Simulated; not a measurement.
Method: DFT PBE, scalar-relativistic, plane waves, PAW. All cells share a 420 eV cutoff and Γ-centred k meshes spaced about 0.3 Å⁻¹ or finer (0.25 for metals, 2π included). No spin polarisation.

Temperature and zero-point effects are left out.

Compare these two cells of Al₄Sn₃, each relaxed at this level.

A. Space group Cmmm (No. 65), orthorhombic, a = 6.919 Å, b = 11.834 Å, c = 3.925 Å. Al on a site of symmetry m2m has 5 Al at 2.82–2.99 Å and 4 Sn at 3.00 Å; Al on a site of symmetry 2mm has 5 Al at 2.75–2.82 Å and 4 Sn at 2.86–2.98 Å; Sn on a site of symmetry 2/m is surrounded by 6 Al at 2.98–3.00 Å; around Sn on a site of symmetry mmm lie 4 Al at 2.86 Å.

B. Space group R-3m (No. 166), trigonal, a = 3.680 Å, c = 41.359 Å. Al on its first site has 3 Al at 2.77 Å and 3 Sn at 2.93 Å; Al on its second site has 6 Sn at 2.91–2.92 Å; Sn on a site of symmetry -3m has 6 Al at 2.91 Å; Sn on a site of symmetry 3m has 6 Al at 2.92–2.93 Å.

Question: Which would you expect to be lower, and how large is the difference?

Answer: A is lower, by 44 meV/atom. A has space group Cmmm (No. 65), 23.0 Å³/atom and no gap on its mesh; B has space group R-3m (No. 166), 23.1 Å³/atom and no gap. Counting all near atoms (those within 1.25 times the shortest distance at each site; a plus sign parts nearer from farther groups; a slash parts the counts of unlike sites), A has Al 9, Sn 4/6+2 and B has Al 6, Sn 6. Even the lower one lies +0.17 eV/atom against the reference forms of the elements (uncorrected), so neither is stable at this level. Both come from trial cells of a structure search, whose lowest cell (R-3m, 22.2 Å³/atom) lies 27 meV/atom below the lower of the two.

With atoms moved at random, A ended within 5 meV/atom of its own energy, in a cell of lower symmetry. Other cells relaxed within their symmetry can be saddle points. Some types were kept out of the candidates beforehand, so the set may lack a known form.

Time and hardware: 3 of the runs behind this (PBE cell relaxation; inputs of 7 atoms) needed 3.9 to 6.5 min of wall time each, on one thread of Arm Neoverse V2. Launch command: `dft run input.yaml --threads 1 --pin off --max-ram 2560MiB --backend cpu --events-out ev --progress --plain --runs-dir out`. The hosts were shared with other jobs. The program was a development build.
